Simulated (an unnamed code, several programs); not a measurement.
ZnCdTe2 as one 4-atom ordering (R3m) on the zincblende lattice, relaxed with r2SCAN in the unnamed code (plane waves, PAW): space group R3m (No. 160), trigonal; conventional cell a = 4.471 Å, c = 22.070 Å, 31.84 Å³ an atom. Zn has 4 Te at 2.64–2.70 Å; Cd has 4 Te at 2.80–2.83 Å; Te has 3 Zn at 2.70 Å and 1 Cd at 2.83 Å; Te has 1 Zn at 2.64 Å and 3 Cd at 2.80 Å. The cell was then scaled with its shape and fractional coordinates held, which makes it stiffer than a relaxed compression. Spin-unpolarised throughout. Whether this structure exists isn't addressed.

| V (Å³/atom) | E (meV/atom) |
| --- | --- |
| 29.933 | 17.82 |
| 31.844 | 0.00 |
| 32.799 | 3.81 |
| 33.754 | 14.37 |

Question: Pass a cubic E = c₀ + c₁u + c₂u² + c₃u³, with u = V − 32.082 Å³, through these points.

Answer: c₀ = 0.25, c₁ = +2.061, c₂ = 4.233, c₃ = -0.2473 (meV and Å³).

Question: Where is the minimum, and what bulk modulus follows?

Answer: dE/du = 0 at u = -0.238, so V₀ = 31.84 Å³. B = V₀ d²E/dV² = 31.84 × (2c₂ + 6c₃u) = 31.84 × 8.819 = 281 meV/Å³, and 1 meV/Å³ is 0.16022 GPa: 45 GPa. A third-order Birch-Murnaghan fit to all five points gives 31.84 Å³ and 45 GPa.

Question: Predict the energy and the pressure at the withheld volume, 30.889 Å³.

Answer: With u = -1.193: E ≈ 4.24 meV and P = −dE/dV ≈ +1.46 GPa. The run gives 4.18 meV and, from its stress, +1.45 GPa.

Time and hardware: 5 of the runs behind this (r2SCAN single point; inputs of 4 atoms) took 26 to 31 s of wall time each (median 28 s), on 2 threads of Arm Neoverse N1. Launch command: `dft run input.yaml --threads 2 --pin off --max-ram 2764MiB --backend cpu --events-out ev --progress --plain --runs-dir out`. The hosts were shared with other jobs. The unnamed code was a development build.
